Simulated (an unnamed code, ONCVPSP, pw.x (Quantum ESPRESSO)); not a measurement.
**Zr (Z = 40): does the ONCV potential hold in the solid?**

```json
{
  "Element": "Zr (Z = 40)",
  "Generator": "ONCVPSP 4.0.1.1 (patched build)",
  "Type": "optimised norm-conserving Vanderbilt (ONCV)",
  "Functional": "PBE",
  "Relativity": "scalar-relativistic",
  "Frozen core": "[Ar] 3d10",
  "Valence charge": "12",
  "Reference configuration": "4s2 4p6 4d3 5s1",
  "Partial waves": "4s+5s: rc 1.80 bohr, ncon 4, nbas 7, qcut 5.5 1/bohr, 2 projectors; 4p: rc 2.15 bohr, ncon 3, nbas 7, qcut 6.3 1/bohr, 2 projectors, debl 1.7 Ha; 4d: rc 1.80 bohr, ncon 3, nbas 8, qcut 7.1 1/bohr, local",
  "Local potential": "the d channel",
  "Core correction": "Teter function, fcfact 4.5, rcfact 1.7"
}
```

Atomic tests: cutoffs needed: 15 Ha and 23 Ha (the cutoffs (Ha) at which the residual kinetic energy of the hardest occupied pseudo-wave falls to 1 and 0.1 mHa per electron); ghost test: no bound ghost flagged; GHOST(+) flagged for s at 265.1 eV; configuration tests: 1 of 4 tests not solved or not reliable.

Crystal test: bcc Zr in pw.x 7.5, no spin, 13³ k-points, Fermi–Dirac smearing 0.01 Ry, cutoffs 55/220 Ry. The reference is all-electron LAPW (unnamed code) with the same functional, mesh and smearing; V0 and B0 come from Birch–Murnaghan fits to the pressures at five volumes. Errors are pseudo minus all-electron; Δ is the rms difference of the E(V) curves that follow from these fits, minima aligned, over ±6 % about the mean V0. Mesh and smearing are coarse, so the numbers serve the comparison and aren't converged zero-temperature values; the lattice is a test structure that the element need not adopt.

```tsv
V (Å³/atom)	P all-electron (GPa)	P pseudo (GPa)
21.920	4.41	4.55
22.497	1.91	2.03
23.074	-0.34	-0.24
23.651	-2.37	-2.28
24.228	-4.19	-4.11
```

All-electron: a0 = 3.582 Å (V0 = 22.98 Å³/atom), B0 = 86.4 GPa.

Pseudopotential: mean pressure error (GPa): +0.10; a0 (Å): 3.584; a0 error (%): +0.04; B0 error (%): +0.4; Δ (meV/atom): 0.5. Atomic configuration tests: 1 of 4 tests not solved or not reliable.

At the middle volume, how do free energy and pressure move when the wave cutoff is lowered (ecutrho kept at four times it)?

```tsv
cutoff (Ry)	shift of F (meV/atom)	shift of P (GPa)
25	+292.3	-10.36
33	+26.0	-0.98
44	+2.6	-0.12
```

The run at the middle volume (84 k-points, 8 iterations) took about 16 s on one core of a shared host (AMD EPYC 7R43 64-Core Processor, 256 threads, 1004 GiB, load 101).
